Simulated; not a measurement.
A relaxed cell of In₂GaAs₃ is given with its symmetry left out. The cell was found from a structure generator's guess, not taken from experiment.

These are results of an electronic-structure code, DFT PBE, scalar-relativistic, plane waves, PAW, not measurements. Cutoff 420 eV, Γ-centred mesh, Gaussian smearing, no spin polarisation.

```cif
data_structure
_symmetry_space_group_name_H-M 'P 1'
_symmetry_Int_Tables_number 1
_cell_length_a 4.2614
_cell_length_b 4.2614
_cell_length_c 21.0948
_cell_angle_alpha 90.000
_cell_angle_beta 90.000
_cell_angle_gamma 120.000
_cell_volume 331.75
loop_
_atom_site_label
_atom_site_type_symbol
_atom_site_fract_x
_atom_site_fract_y
_atom_site_fract_z
_atom_site_occupancy
In1 In 0.33333 0.66667 0.66414 1
In2 In 0.33333 0.66667 0.00860 1
In3 In 0.66667 0.33333 0.49194 1
In4 In 0.66667 0.33333 0.83635 1
Ga1 Ga 0.33333 0.66667 0.32797 1
Ga2 Ga 0.66667 0.33333 0.17239 1
As1 As 0.33333 0.66667 0.13595 1
As2 As 0.33333 0.66667 0.44656 1
As3 As 0.33333 0.66667 0.79086 1
As4 As 0.66667 0.33333 0.29154 1
As5 As 0.66667 0.33333 0.61869 1
As6 As 0.66667 0.33333 0.96300 1
```

Formation energies are uncorrected and refer to the elements' standard structures at the same level.

Q: Find its symmetry and describe it.

A: P3m1 (No. 156), with In and Ga ordered on wurtzite sites. Conventional cell: a = 4.261 Å, c = 21.095 Å. In on its first site has 4 As at 2.64–2.67 Å; In on its second site is surrounded by 4 As at 2.64–2.69 Å; Ga on its first site has 4 As at 2.50–2.58 Å; As on its first site is surrounded by 3 Ga at 2.58 Å and 1 In at 2.69 Å; 8 more sites not described.

Q: What is its formation energy per atom?

A: −0.24 eV/atom. It lies below the elements, which doesn't yet make it stable against other compounds or structures.

Q: Is it a metal?

A: There is no gap on the 12×12×2 mesh, but valence and conduction bands meet within 0.015 eV, so at this level it has a zero gap rather than a metal's Fermi surface.

The last run used a 12×12×2 mesh (in the run's order of axes) for its 12-atom cell and Gaussian smearing of 0.10 eV. The zero gap may come from the functional, which often closes small gaps. The reference form of As is held partly by dispersion forces, which this level lacks. A later test with randomly moved atoms came back to the same energy, though modes that don't fit the test's cell weren't probed.

Wall times with 12 atoms in the input, where recorded: PBE single point, 6 s; PBE cell relaxation, 69 s. They ran on 4 threads of Intel Xeon Platinum 8375C (Ice Lake). Launch command: `dft run input.yaml --threads 4 --pin off --max-ram 8192MiB --backend cpu --events-out ev --progress --plain --runs-dir out`. This isn't a like-for-like benchmark. The hosts were shared, so the times are rough. The program was a development build.
